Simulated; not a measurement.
# Two states of MnO2

```xyz
6
Lattice="4.4239 0.0000 0.0000 0.0000 4.4239 0.0000 0.0000 0.0000 2.9081" Properties=species:S:1:pos:R:3 pbc="T T T"
Mn    0.0000    0.0000    0.0000
Mn    2.2119    2.2119    1.4540
O     1.3449    1.3449    0.0000
O     3.0790    3.0790    0.0000
O     3.5568    0.8671    1.4540
O     0.8671    3.5568    1.4540
```

Method: r2SCAN, with U_eff = 3.76 eV on Mn d (all-electron-ortho-atomic projectors); PAW, plane waves to 500 eV, 5×5×8 Γ-centred mesh, fermi-dirac occupations (width 0.0271 eV), atoms fixed.

State A: Mn1 down, Mn2 down (collinear spin). State B: Mn1 up, Mn2 down (collinear spin).

**Question.** Which state is lower, and how do they differ?

**Answer.** State A is lower by 2.2 meV an atom at zero smearing. So small a gap isn't resolved on this mesh where a state is a metal.

```
state  free energy (meV/atom)  largest moment in a small sphere (μB)  net moment (μB/cell)  gap on mesh (eV)  pressure (GPa)  largest force (eV/Å)
    A                     0.0                                   2.82                  6.03             metal            -1.3                  0.28
    B                     2.3                                   2.71                  0.00              0.53            -3.6                  0.32
```

Origin: a known structure type with other elements, at an estimated volume, so it need not be a known compound. Caveats: another magnetic order, which this cell may not hold, can open a gap; an odd or shifted mesh can miss the band edges, so this level's true gap may be smaller.

Cost: two timed runs behind this (inputs of 6 atoms) took 96 s of wall time each, on one thread of Arm Neoverse V1. Launch command: `dft run input.yaml --threads 1 --pin off --max-ram 2560MiB --backend cpu --events-out ev --progress --plain --runs-dir out`. The hosts were shared with other jobs. The program was a development build.
